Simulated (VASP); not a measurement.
# Pd: relaxation of the cell

Pd, Im-3m (no. 229), 1 atom in the cell. SCAN; PAW potentials Pd_sv_GW (PBE set).

What the run is for: choice of potentials; Relaxation passes: 2.

## Input

INCAR.step1:
```
SYSTEM = Pd
METAGGA  = SCAN           ! meta-GGA
ISMEAR   = 1              ! smearing method
SIGMA    = 0.1            ! smearing width, eV
LWAVE    = .FALSE.        ! write WAVECAR
LCHARG   = .FALSE.        ! write CHGCAR
NSW      = 60             ! ionic steps
PREC     = Accurate       ! precision mode
LASPH    = .TRUE.         ! aspherical terms in the spheres
LREAL    = .FALSE.        ! projectors in reciprocal space
ALGO     = Normal         ! electronic algorithm
EDIFF    = 1E-7           ! SCF threshold, eV
NELM     = 120            ! most SCF steps
GGA_COMPAT= .FALSE.      
IBRION   = 2              ! ionic algorithm
ISIF     = 3              ! what is computed and relaxed
EDIFFG   = -0.005         ! ionic threshold
NELMIN   = 4            
ENCUT    = 590            ! plane-wave cutoff, eV
LMIXTAU  = .TRUE.        
```

INCAR.step3, as INCAR.step1 but for:
```
- NSW = 60
- IBRION = 2
- ISIF = 3
- EDIFFG = -0.005
- NELMIN = 4
+ ISIF = 2
```

KPOINTS:
```
k-points
0
Gamma
  15 15 15
```

POSCAR.step1:
```
Pd
1.0
   -1.5722810000      1.5722810000      1.5722810000
    1.5722810000     -1.5722810000      1.5722810000
    1.5722810000      1.5722810000     -1.5722810000
Pd
1
Direct
    0.0000000000      0.0000000000      0.0000000000
```

Commands (each step's output is kept before the next begins):
```
cat potpaw_PBE.64/Pd_sv_GW/POTCAR > POTCAR
cp INCAR.step1 INCAR
cp POSCAR.step1 POSCAR
mpirun -np 1 vasp_std > vasp.out
cp CONTCAR POSCAR
mpirun -np 1 vasp_std > vasp.out
cp CONTCAR POSCAR
cp INCAR.step3 INCAR
mpirun -np 1 vasp_std > vasp.out
```

## Result

- Volume (A^3): 14.732
- Pressure left (GPa): -0.03
- Ionic steps: 7
- SCF steps in all: 114

Ionic steps (each pass sets up its plane waves anew for its first cell):

| Pass | Step | Energy (eV) | Volume (A^3/atom) | Pressure (GPa) | SCF steps |
|---|---|---|---|---|---|
| 1 | 1 | -31.25440 | 15.5471 | -9.31 | 19 |
| 1 | 2 | -31.20804 | 13.6024 | 20.73 | 13 |
| 1 | 3 | -31.27794 | 14.7912 | -0.23 | 14 |
| 1 | 4 | -31.27795 | 14.7764 | -0.04 | 8 |
| 2 | 5 | -31.27190 | 14.7764 | -0.61 | 21 |
| 2 | 6 | -31.27172 | 14.6560 | 1.13 | 10 |
| 2 | 7 | -31.27198 | 14.7320 | -0.00 | 9 |

The volume after each pass is 14.7764, 14.7320 A^3/atom.

VASP 6.6.1 took 687 s on 1 core (Intel Xeon Platinum 8259CL @ 2.50GHz (Skylake/Cascade Lake)), a shared host.
